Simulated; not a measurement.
# Calculated field gradients at the nuclei for LiNbO3 under strain

The cell is an entry of the Crystallography Open Database (COD), relaxed with PBE at fixed cell and then changed (z compressed by 3 %, ions relaxed).

```
Li Nb O
1.0
     2.60600    1.50457    4.64177
    -2.60600    1.50457    4.64177
     0.00000   -3.00915    4.64177
Li Nb O
2 2 6
Direct
  0.35722 0.35722 0.35722
  0.64278 0.64278 0.64278
  0.14312 0.14312 0.14312
  0.85688 0.85688 0.85688
  0.56244 0.95615 0.21917
  0.21917 0.56244 0.95615
  0.95615 0.21917 0.56244
  0.43756 0.04385 0.78083
  0.78083 0.43756 0.04385
  0.04385 0.78083 0.43756
```

Atoms are numbered from 1 in the order listed; like atoms form one site, named after its first atom.

The numbers come from a DFT calculation (PBE, plane waves and PAW, scalar-relativistic, 420 eV cutoff, Γ-centred 7×7×7 k-points, Fermi–Dirac smearing 0.02 eV).

C_Q = eQV_zz/h, which is 24.18 MHz for Q = 1 b and V_zz = 10²¹ V/m²; η = (V_xx − V_yy)/V_zz.

⁷Li: I = 3/2, Q = -40.10 mb; Nb-93: I = 9/2, Q = -320.0 mb; O-17: I = 5/2, Q = -25.58 mb. Quadrupole moments are those of Pyykkö's year-2017 table.

```tsv
site	atoms (order as listed)	first shell	V_zz (10²¹ V/m²)	η	C_Q (MHz)
Li	1, 2	6 O at 2.12–2.22 Å	0.069	0.00	-0.067
Nb	3, 4	6 O at 1.89–2.14 Å	8.44	0.00	-65.3
O	5, 6, 7, 8, 9, 10	2 Nb at 1.89–2.14 Å, 2 Li at 2.12–2.22 Å	1.81	0.80	-1.12
```

An axis of threefold or higher order runs through Li and Nb, so V_zz lies along it and η is zero.

Without spin–orbit coupling (the program notes it for Nb) the gradients can shift by some per cent, and by up to a factor of two, as the program warns. With these PAW files V_zz is typically within 2 to 3 % of all-electron values, but misses above 10 % occur on Li.

Cost: the run behind this (10 atoms in its input) took 12 s of wall time on 4 threads of Intel Xeon Platinum 8488C (Sapphire Rapids), with a peak memory of 0.65 GiB. Command: `dft run input.yaml --threads 4 --pin off --max-ram 8192MiB --backend cpu --events-out ev --progress --plain --runs-dir out`. The host was shared, so the time is rough. The program was a development build.
